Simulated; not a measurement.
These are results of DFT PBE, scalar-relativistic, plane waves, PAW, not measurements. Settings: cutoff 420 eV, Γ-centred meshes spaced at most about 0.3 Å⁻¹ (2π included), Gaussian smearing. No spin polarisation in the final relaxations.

Temperature and zero-point effects are left out. All come from trial cells, and lower structures may exist.

Question: Order these relaxed structures of Li₃P by energy, lowest first, with the energy over the lowest of them.
A.

```cif
data_structure
_symmetry_space_group_name_H-M 'P-62c'
_symmetry_Int_Tables_number 190
_cell_length_a 5.5846
_cell_length_b 5.5846
_cell_length_c 6.4571
_cell_angle_alpha 90.000
_cell_angle_beta 90.000
_cell_angle_gamma 120.000
_cell_volume 174.40
loop_
_atom_site_label
_atom_site_type_symbol
_atom_site_symmetry_multiplicity
_atom_site_Wyckoff_symbol
_atom_site_fract_x
_atom_site_fract_y
_atom_site_fract_z
_atom_site_occupancy
Li1 Li 6 g 0.00000 0.37475 0.00000 1
P1 P 2 c 0.33333 0.66667 0.25000 1
```

B.

```cif
data_structure
_symmetry_space_group_name_H-M 'C2'
_symmetry_Int_Tables_number 5
_cell_length_a 5.2585
_cell_length_b 7.3589
_cell_length_c 6.6800
_cell_angle_alpha 90.000
_cell_angle_beta 96.102
_cell_angle_gamma 90.000
_cell_volume 257.03
loop_
_atom_site_label
_atom_site_type_symbol
_atom_site_symmetry_multiplicity
_atom_site_Wyckoff_symbol
_atom_site_fract_x
_atom_site_fract_y
_atom_site_fract_z
_atom_site_occupancy
Li1 Li 4 c 0.21582 0.14938 0.20112 1
Li2 Li 4 c 0.68680 0.97333 0.37011 1
Li3 Li 4 c 0.67942 0.27619 0.17450 1
P1 P 2 b 0.50000 0.25435 0.50000 1
P2 P 2 a 0.50000 0.95004 0.00000 1
```

Answer: B (0 meV/atom), A (129 meV/atom). Forms: B C2; A P-62c. Counting Li atoms around P (those within 1.25 times the shortest such distance or 1.15 times the sum of covalent radii; a slash parts the counts of unlike sites): B has P 8/10; A has P 6.

Cells relaxed within their symmetry can be saddle points. The C2 cell of Li3P came from shaking the P-62c one. The part of the Crystallography Open Database at hand lists Li3P in space group No. 194, which no cell shown has. Some structure types and database cells were kept out of the candidates from the start, so a known form may be missing.

Run times: of two of the runs behind this (PBE cell relaxation; inputs of 8 atoms), the shorter took 8.7 s of wall time and the longer 2.2 min, on one thread of Intel Xeon Platinum 8488C (Sapphire Rapids). Launch command: `dft run input.yaml --threads 1 --pin off --max-ram 2560MiB --backend cpu --events-out ev --progress --plain --runs-dir out`. The hosts were shared, so the times are rough. The program was a development build.
